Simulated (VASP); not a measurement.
Runs of VASP 6.6.1 on Rh. It takes space group Pm-3m (No. 221, cubic). The conventional cell has a = 2.466 Å, b = 2.466 Å, c = 2.466 Å, α = 90.00°, β = 90.00°, γ = 90.00°. Around Rh (site symmetry m-3m) lie 6 Rh at 2.47 Å. This isn't the form of Rh at room conditions, which is fcc.

```csv
cell,gap on the mesh (eV),pressure (GPa),moment (μB)
"Pm-3m, 15.0 Å³/atom",none,18.8,0.00
"Pm-3m, 14.35 Å³/atom",none,32.3,0.00
"Pm-3m, 16.96 Å³/atom",none,(a),0.00
"Pm-3m, 15.65 Å³/atom",none,8.2,0.00
```

Alike in all rows: task single point; level PBE; potentials or basis VASP PAW PBE potentials, release 64 (Rh_pv); spin collinear, typed start; k mesh 14 × 14 × 14; cutoff (eV) 520; smearing fermi-dirac 0.05 eV.

Q: Fill in the values left out.

A: (a) -6.6.

Caveats: so large a pressure means that the cell lies far from this level's equilibrium, or that cutoff or potentials fall short (some runs); the pressure on the cell as given is tens of GPa (some runs).

A k mesh can miss the band edges, and the runs leave out spin-orbit coupling on Rh.

A gap of «none» marks a metal or a gap under the smearing width.

Cost: 4 timed runs behind this (PBE single point) needed 27 to 60 s of wall time each, on one MPI rank of Intel Xeon Platinum 8488C (Sapphire Rapids). Launch command: `mpirun -np 1 vasp_std > vasp.out`. The hosts were shared with other jobs.
